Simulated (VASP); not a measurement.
Zn (an interface model):

```
Zn
1.0
     2.68593    0.00000    0.00000
    -1.34297    2.32608    0.00000
     0.00000    0.00000   29.39011
Zn
12
Direct
  0.00000 0.00000 0.00046
  0.33333 0.66667 0.08385
  0.00000 0.00000 0.16615
  0.33333 0.66667 0.24954
  0.66667 0.33333 0.33379
  0.00000 0.00000 0.41719
  0.66667 0.33333 0.49948
  0.00000 0.00000 0.58288
  0.33333 0.66667 0.66712
  0.66667 0.33333 0.75052
  0.33333 0.66667 0.83281
  0.66667 0.33333 0.91621
```

The cell was built by a generator and needn't be a form met in nature.

Base run:

```yaml
Program: VASP 6.6.1
Functional: PBE
Potentials_or_basis: VASP PAW PBE potentials, release 64 (Zn)
Cutoff: 520 eV
k_mesh: 29 × 29 × 4
Occupations: methfessel-paxton, width 0.1 eV
Spin: no spin polarisation
```

Its results: band gap on the k mesh none (metal or under the smearing width); pressure -0.3 GPa; largest force 0.008 eV/Å.

Problem. The run is repeated on the same cell with these changes: k mesh from 29 × 29 × 4 to 20 × 20 × 3; dispersion from none to D3(BJ). What comes out?

Solution. Band gap on the k mesh none (metal or under the smearing width); pressure -4.6 GPa; largest force 0.008 eV/Å.

Several settings changed at once, so the effect can't be laid on one alone.

Not every run made on this cell is shown here.

Wall times with 12 atoms in the input: PBE+D3(BJ) single point, 6.6 min; PBE single point, 16 min. They ran on 4 MPI ranks of Intel Xeon 6975P-C (Granite Rapids). Launch command: `mpirun -np 4 vasp_std > vasp.out`. Each time covers all that its run computed. The hosts were shared with other jobs, which can slow a run.
